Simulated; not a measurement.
**As, dhcp: geometry optimisation**

Computed with an electronic-structure code, DFT, r2SCAN, plane waves (500 eV) with PAW, scalar-relativistic. The PAW files were generated under PBE, with cores re-solved for the functional.

k-point mesh 12×12×4, Fermi-Dirac smearing 0.1 eV, no spin polarisation. Cell and atoms relax.

Starting structure:

```yaml
crystal:
  lattice:
    - [2.9579811701, 0.0, 0.0]
    - [-1.478990585, 2.5616868372, 0.0]
    - [0.0, 0.0, 9.6607665014]
  atoms:
    - { symbol: As, position: [0.0, 0.0, 0.0] }
    - { symbol: As, position: [0.0, 0.0, 0.5] }
    - { symbol: As, position: [0.3333333333, 0.6666666667, 0.25] }
    - { symbol: As, position: [0.6666666667, 0.3333333333, 0.75] }
hamiltonian:
  xc: r2scan
  pseudopotentials:
    kind: paw
    paw:
      As: "pseudopotentials/As.paw"
basis:
  ecutwfc: 500
  fft_grid_basis: typed
kpoints:
  mp_grid: { grid: [12, 12, 4], shift: [0, 0, 0] }
magnetization:
  spin_polarized: false
scf:
  occupations: { method: fermi_dirac, width: 0.1 }
relax:
  max_steps: 60
  f_tol: 0.01
  cell: {}
```

Task: What cell does the relaxation end in?

Result: P6_3/mmc with a = 2.958 Å, c = 10.068 Å (c/a = 3.403); 19.07 Å³ per atom against 18.30 at the start (4.2 %).

Task: How much energy does the relaxation gain?

Result: 12.1 meV per atom.

Run time: the r2SCAN relaxation behind this (4 atoms in its input) needed 1.9 min (wall time) on one thread of Intel Xeon Platinum 8259CL (Skylake/Cascade Lake). Command: `dft run input.yaml --threads 1 --pin off --max-ram 3584MiB --backend cpu --events-out ev --progress --plain --runs-dir out`. The host was shared, so the time is rough. The program was a development build.
